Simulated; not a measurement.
Sn₂S₃ under strain — 119Sn Mössbauer parameters

Cell: a structure deposited in the COD, relaxed with PBE at fixed cell and then changed (z compressed by 3 %, ions relaxed).

```
Sn S
1.0
     8.86400    0.00000    0.00000
     0.00000    3.74700    0.00000
     0.00000    0.00000   13.59940
Sn S
8 12
Cartesian
  1.4987 0.9367 12.8976
  7.3653 2.8102 0.7018
  5.9307 0.9367 7.5015
  2.9333 2.8102 6.0979
  4.3751 2.8102 11.2789
  4.4889 0.9367 2.3205
  8.8071 2.8102 9.1202
  0.0569 0.9367 4.4792
  2.5850 0.9367 10.6406
  6.2790 2.8102 2.9588
  7.0170 0.9367 9.7585
  1.8470 2.8102 3.8409
  8.7257 2.8102 12.1014
  0.1383 0.9367 1.4980
  4.2937 2.8102 8.2977
  4.5703 0.9367 5.3017
  3.0361 2.8102 0.1423
  5.8279 0.9367 13.4571
  7.4681 2.8102 6.6574
  1.3959 0.9367 6.9420
```

Atom numbers follow the list; atoms alike are taken as one site, whose name carries the number of the first.

Level of theory: DFT, PBE, plane waves and PAW, scalar-relativistic, 420 eV cutoff, Γ-centred 4×9×3 k-points, Fermi–Dirac smearing 0.02 eV.

Isomer shifts (against SnO₂) follow from the electron density at the nucleus, δ = α(ρ − ρ₀), with α = 0.099 mm s⁻¹ a₀³ and ρ₀ = 183191.44 a₀⁻³ from a line fitted to 8 measured compounds at this level of theory (rms miss 0.12 mm/s). ΔE_Q = ½eQV_zz(1 + η²/3)^½ with Q = -0.132 b for the 23.9 keV state.

Q: Give the isomer shift and quadrupole splitting of each Sn site.

A: 

| site | atoms | first shell | ρ − ρ₀ (a₀⁻³) | δ (mm/s) | ΔE_Q (mm/s) | η |
| --- | --- | --- | --- | --- | --- | --- |
| Sn1 | 1, 2, 3, 4 | 6 S at 2.50–2.61 Å | 11.6 | 1.15 | 0.32 | 0.56 |
| Sn5 | 5, 6, 7, 8 | 6 S at 2.67–3.22 Å; also 2 S at 3.58 Å | 35.9 | 3.54 | 0.95 | 0.69 |

The shift of Sn1 is between ionic Sn(IV) and covalent tin. The shift of Sn5 is typical of Sn(II), and the large splitting points to a stereochemically active lone pair.

Without spin–orbit coupling (the program notes it for Sn) the gradients can shift by some per cent, and by up to a factor of two, as the program warns. With a gap of 0.4 eV on this mesh, the gradients can still move by some per cent as the k-mesh gets denser. Shifts outside the range of the fitted compounds (-0.5 to 3.2 mm/s for Sn) are extrapolations.

The relaxation (7 steps) took 2.8 min of wall time (11 min of CPU time) and 2.2 GiB at its peak, on 4 threads of Arm Neoverse V1 (aarch64; 8 cores open to the job, memory cap 8.0 GiB, no GPU), a shared host with a load of 0.7 a core.
